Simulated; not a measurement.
A band-structure calculation of a 12-atom cell of Hf₃SiO₈ built on the anatase structure (relaxed group Cm) with the program, at the level PBE. The cell was relaxed beforehand with r2SCAN.

```yaml
crystal:
  lattice:
    - [5.4177639387, -1.9593191009, 0.0779501205]
    - [5.4177639387, 1.9593191009, 0.0779501205]
    - [-2.7983257662, 0.0, 7.105208144]
  atoms:
    - { symbol: Hf, position: [-0.0217389269, -0.0217389269, -0.0131800402] }
    - { symbol: Hf, position: [0.2576044478, 0.2576044478, 0.3695028199] }
    - { symbol: O, position: [0.4643308254, 0.4643308254, 0.4758664062] }
    - { symbol: O, position: [0.2206478758, 0.2206478758, 0.0917280282] }
    - { symbol: O, position: [0.052422021, 0.052422021, 0.2680872194] }
    - { symbol: O, position: [0.8035580638, 0.8035580638, 0.4125857487] }
    - { symbol: Hf, position: [0.0112465857, 0.0112465857, 0.5083968584] }
    - { symbol: Si, position: [0.2408226388, 0.2408226388, 0.8741853549] }
    - { symbol: O, position: [0.4162477127, 0.4162477127, 0.9560495482] }
    - { symbol: O, position: [0.2177046537, 0.2177046537, 0.6293029659] }
    - { symbol: O, position: [0.0634513191, 0.0634513191, 0.7901987958] }
    - { symbol: O, position: [0.7737027829, 0.7737027829, 0.8872762946] }
kpoints:
  mp_grid: { grid: [8, 8, 4] }
  band_path:
    path:
      - [[0.0, 0.0, 0.0], [-0.2873444405419, 0.2873444405419, -2.224511668843e-18]]
      - [[-0.7126555594581, -0.2873444405419, 8.886306763357e-17], [-0.5, -0.5, 8.886306763357e-17], [0.0, 0.0, 0.0], [-0.5, -0.5, 0.5], [-0.7313638521165, -0.2686361478835, 0.5]]
      - [[-0.2686361478835, 0.2686361478835, 0.5], [-1.673614635349e-19, -1.673614635349e-19, 0.5], [0.0, 0.0, 0.0]]
      - [[-0.5, -2.653920525968e-17, 0.5], [0.0, 0.0, 0.0], [-0.5, -3.361842894953e-17, 2.676178558643e-17]]
    npoints: 10
hamiltonian:
  xc: pbe
scf:
  occupations: { method: fermi_dirac, width: 0.02 }
  n_extra_bands: 7
output:
  forces: true
  stress: true
  eigenvalues: true
  write_density: true
  write_potential: true
  elf: true
  volumetric_format: npy
```

The output follows, shortened, with numbered blanks.
```
scf.n_extra_bands = 7 over 65 filled bands (N_el = 130.0): the run solves 72 bands
Functional definition: PBE
Crystal: 12 atoms, lattice volume = 151.700 Å³
[1]
Symmetry: 2 space group operations
Space group: Cm (ITA 8)
k-points: 78 of 256 (time reversal used)
SCF 1 converged in 9 iterations: F = -52357.238318 eV  dr2 = 1.47e-8
Free energy (F): -52357.238318 eV
[2]
--- Forces (eV/Å), atoms counted from 1 ---
  atom   1  Hf      0.07498      0.00000      0.04948
  atom   2  Hf    -0.03489      0.00000      0.00522
  atom   3  O       0.07403      0.00000      0.01156
  atom   4  O     -0.04515      0.00000      0.10842
  atom   5  O     -0.05629      0.00000    -0.02960
  atom   6  O     -0.08356      0.00000      0.01331
  atom   7  Hf    -0.01685      0.00000    -0.04966
  atom   8  Si    -0.01358      0.00000    -0.03969
  atom   9  O       0.15428      0.00000      0.05302
  atom  10  O       0.14267      0.00000    -0.07842
  atom  11  O     -0.11466      0.00000    -0.01029
  atom  12  O     -0.08092      0.00000    -0.03335
--- Stress (GPa, compression-positive) ---
[3]
--- Band table (eV; the first three rows and the last of 78) ---
[4]
```

The rows of the band table are 0: (0, 0, 0) = Γ, 1: (0, 0, 1/4), 2: (0, 0, -1/2) = A, 77: (-1/2, -1/2, -1/2) = M₂.

**Question.** What stood in the gaps? They hold the Fermi energy and the band table, the stress, cutoff and plane waves at Γ.

**Answer.**
```
[1]
Basis set: ecut = 420 eV, 3005 PW (Γ)
[2]
Fermi energy:    12.429930 eV
[3]
        5.422892       0.000000       0.150808
        0.000000       4.805283       0.000000
        0.150809       0.000000       5.175495
  P = ⅓ Tr σ = 5.1346 GPa (51.346 kbar)
[4]
  k-point 0: bands = […, 8.8195, 9.1139, 9.1454, 9.4566, 9.7904, 9.8443, 14.4136, 14.8432, 15.5579, 15.6770, …]
  k-point 1: bands = […, 8.8878, 9.1111, 9.1959, 9.5001, 9.6450, 9.8379, 14.6270, 15.0987, 15.4826, 15.8264, …]
  k-point 2: bands = […, 8.9632, 9.1048, 9.2774, 9.4580, 9.5539, 9.8196, 14.9766, 15.2480, 15.2720, 15.7466, …]
  k-point 77: bands = […, 9.0629, 9.1720, 9.2684, 9.5670, 9.6229, 9.8015, 14.9982, 15.0001, 15.0331, 15.7370, …]
```
The trailing digits, and the zero of the energies, depend on the potentials and thresholds.

It took 13 s on 1 × NVIDIA H100 80GB HBM3 with 2 threads of AMD EPYC 7R13 Processor (Zen 3), with other jobs on the host, load about 0.7 per core; peak host memory 1.5 GiB.

The calculation is spin-unpolarised, and the structure need not be a phase that has been made.

Spin-orbit coupling is left out.
